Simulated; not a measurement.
Input

```yaml
crystal:
  lattice:
    - [3.2757332971, 0.0, 0.0]
    - [-1.6378666485, 2.8368682513, 0.0]
    - [0.0, 0.0, 10.4765204741]
  atoms:
    - { symbol: Hf, position: [0.0, 0.0, 0.0] }
    - { symbol: Hf, position: [1.0, 0.0, 0.5] }
    - { symbol: Hf, position: [0.3333333333, 0.6666666667, 0.25] }
    - { symbol: Hf, position: [0.6666666667, 0.3333333333, 0.75] }
hamiltonian:
  xc: pbesol
  pseudopotentials:
    kind: paw
    paw:
      Hf: "pseudopotentials/Hf.paw"
basis:
  ecutwfc: 420
  fft_grid_basis: typed
kpoints:
  mp_grid: { grid: [13, 13, 4], shift: [0, 0, 0] }
magnetization:
  spin_polarized: false
scf:
  occupations: { method: fermi_dirac, width: 0.1 }
  lower_state_search: "off"
output:
  stress: true
```

and its output:

```
Warning: the record states the generating functional pbe (its physics header spells it `PBE`), which answers neither for hamiltonian.xc's functional nor for the pbesol family's — results may be inconsistent (PPs are generated against a specific XC)
Engine: dft, x86_64-unknown-linux-gnu
Pseudopotentials: kind: paw
Pseudopotential: Hf, paw, valence charge 26, recommended cutoff 420 eV (normal) 
Functional definition: PBEsol
  exchange = pbesol_x
  correlation = pbesol_c
Crystal: 4 atoms, lattice volume = 97.356 Å³
Basis set: ecut = 420 eV, 1931 PW (Γ)
Bands: 63, of which v1, the nominal top of the filled ones, is band 52 counted from 1 (51 counted from 0)
Symmetry: 24 space group operations
Space group: P63/mmc (ITA 194), of the structure as read, at distance tolerance 4.6e-5 Å
k-points: 63 of 676
Non-local potential: Hf, projectors of the file, l = 0: 3, l = 1: 2, l = 2: 2, l = 3: 3
PAW form: soft (Blöchl's): semilocal exchange-correlation on the pseudo side does not see the compensation charge
PAW frozen core: Hf, regenerated for the run's functional, and the local potential with it (the file was generated under x = pbe(κ = 0.804, μ = 0.2195149727645171), c = pbe(β = 0.06672455060314922))
PAW one-centre angular grid: Hf, 590 points (default); XC on 64 Gauss nodes
Initial density: superposition of atomic densities (neutral atoms: chi_scale 0, normalization atom), corrected by the library's trained network
Initial wavefunctions: pseudopotential atomic-orbital guess
Functional: x = pbesol(κ = 0.804, μ = 0.12345679012345678), c = pbesol(β = 0.046)
SCF iter   1: F=—  HF=-62391.604611 eV  |F-HF|=—  |Δ(HF+E_count)|=         —  Δρ=3.29e-3  dr2=1.08e-2  ethr=1.77e-3  ⟨swp⟩=4.5  Hψ=11435  notcnv=0  defer=10
SCF iter   2: F=—  HF=-62391.604356 eV  |F-HF|=—  |Δ(HF+E_count)|=   2.55e-4  Δρ=2.00e-3  dr2=3.63e-3  ethr=1.04e-5  ⟨swp⟩=2.0  Hψ=5226  notcnv=0  defer=18
SCF iter   3: F=—  HF=-62391.604122 eV  |F-HF|=—  |Δ(HF+E_count)|=   2.34e-4  Δρ=5.25e-4  dr2=3.34e-4  ethr=3.49e-6  ⟨swp⟩=2.1  Hψ=6278  notcnv=0  defer=18
SCF iter   4: F=—  HF=-62391.603835 eV  |F-HF|=—  |Δ(HF+E_count)|=   2.87e-4  Δρ=1.97e-4  dr2=3.11e-5  ethr=3.21e-7  ⟨swp⟩=2.1  Hψ=7300  notcnv=0  defer=18
SCF iter   5: F=—  HF=-62391.603815 eV  |F-HF|=—  |Δ(HF+E_count)|=   1.97e-5  Δρ=6.92e-5  dr2=2.96e-6  ethr=2.99e-8  ⟨swp⟩=2.2  Hψ=6727  notcnv=0  defer=18
SCF iter   6: F=—  HF=-62391.603815 eV  |F-HF|=—  |Δ(HF+E_count)|=   4.43e-7  Δρ=1.88e-5  dr2=6.23e-7  ethr=2.84e-9  ⟨swp⟩=2.4  Hψ=7348  notcnv=0  defer=18
SCF iter   7: F=-62391.603815 eV  HF=-62391.603815 eV  |F-HF|=5.66e-8  |Δ(HF+E_count)|=   3.49e-7  Δρ=1.07e-5  dr2=7.61e-8  ethr=9.62e-11  ⟨swp⟩=5.5  Hψ=22368  notcnv=0
SCF 1 converged in 7 iterations: F = -62391.603815 eV  dr2 = 7.61e-8
SCF converged after 7 iterations
Free energy (F): -62391.603815 eV
Harris-Foulkes:  -62391.603815 eV  (|F-HF|=5.66e-8)
Internal energy: -62391.425927 eV  (E = F + TS)
E sigma→0 (E₀):  -62391.514871 eV
Entropy (-TS):   -0.177888 eV (-44.472 meV/atom)
Fermi energy:    17.866547 eV
--- Per-component energies (eV) ---
  E_band       = -70.978716
  E_kinetic    = 1684.689657
  E_local      = -21198.083333  (includes V_loc(G=0)·N_el)
  E_nonlocal   = -4956.502832
  E_hartree    = 9886.275278
  E_xc         = -1185.484740
  E_vxc        = -1056.578939  (∫ρ·V_xc dr)
  E_paw        = -27226.061808  (= ΣΔE_a)
  E_vpaw       = 5682.974775  (= ΣTr[D̂ρ^β])
  E_aug_tail   = -0.000006  (compensation charges beyond the density's cutoff)
  E_ewald      = -19401.262510
  E_core_change = 5.004366  (= ΣΔE_core)
  E_smearing   = -0.177888  (= −TS)
  E_closure    = -0.000000  (closes the sum)
  Σ components = -62391.603815   (vs F -62391.603815, Δ=0.00e0)
--- Stress (GPa, compression-positive) ---
      -10.375799      -0.000000       0.000000
       -0.000000     -10.375799      -0.000000
        0.000000      -0.000000     -10.420476
  P = ⅓ Tr σ = -10.3907 GPa (-103.907 kbar)
```

Timing: the PBEsol equation of state behind this (4 atoms in its input) needed 7.4 s of wall time on 2 threads of Intel Xeon Platinum 8375C (Ice Lake). The host was shared, so the time is rough. The program was a development build.
